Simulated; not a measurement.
A crystal relaxed with r2SCAN has space group Imm2 (No. 44) and a = 3.694 Å, b = 11.221 Å, c = 5.148 Å.

| atom | site | x | y | z |
| --- | --- | --- | --- | --- |
| N | 2a | 0.0000 | 0.0000 | 0.9987 |
| Al | 2b | 0.5000 | 0.0000 | 0.1824 |
| Xx | 4d | 0.0000 | 0.3371 | 0.9954 |
| Al | 4d | 0.5000 | 0.3603 | 0.2891 |

With r2SCAN the valence top lies at X and the conduction bottom at Γ, 0.24 eV higher; the smallest vertical gap, at X, is 0.33 eV. HSE06 gives an indirect gap of 0.52 eV, from X to Γ; the least direct gap is 0.61 eV at X. Meshes: r2SCAN 8×8×8, HSE06 6×6×6.

**Question.** Which element is Xx?
A. Bi
B. Sb
C. As
D. P

**Answer.** C. Xx is As: Al₃As₂N, ordered on the zincblende lattice (Imm2) with 6 atoms a cell. Around N lie 4 Al at 1.90–2.07 Å; around Al lie 2 N at 2.07 Å and 2 As at 2.44 Å; around As lie 4 Al at 2.40–2.46 Å; around Al lie 1 N at 1.90 Å and 3 As at 2.40–2.46 Å.

No spin polarisation. The prototype was imposed, so other structures may be more stable.

The runs are scalar-relativistic, without spin-orbit coupling.

Cost: 5 timed runs behind this (inputs of 6 atoms) took 9.5 s to 3.6 min of wall time each (median 57 s), on 4 threads of Arm Neoverse V2. Among them: r2SCAN single point, 18 s; r2SCAN relaxation, 65 s; HSE06 single point, 3.6 min. Each time covers all that its run computed. The hosts were shared with other jobs. The program was a development build.
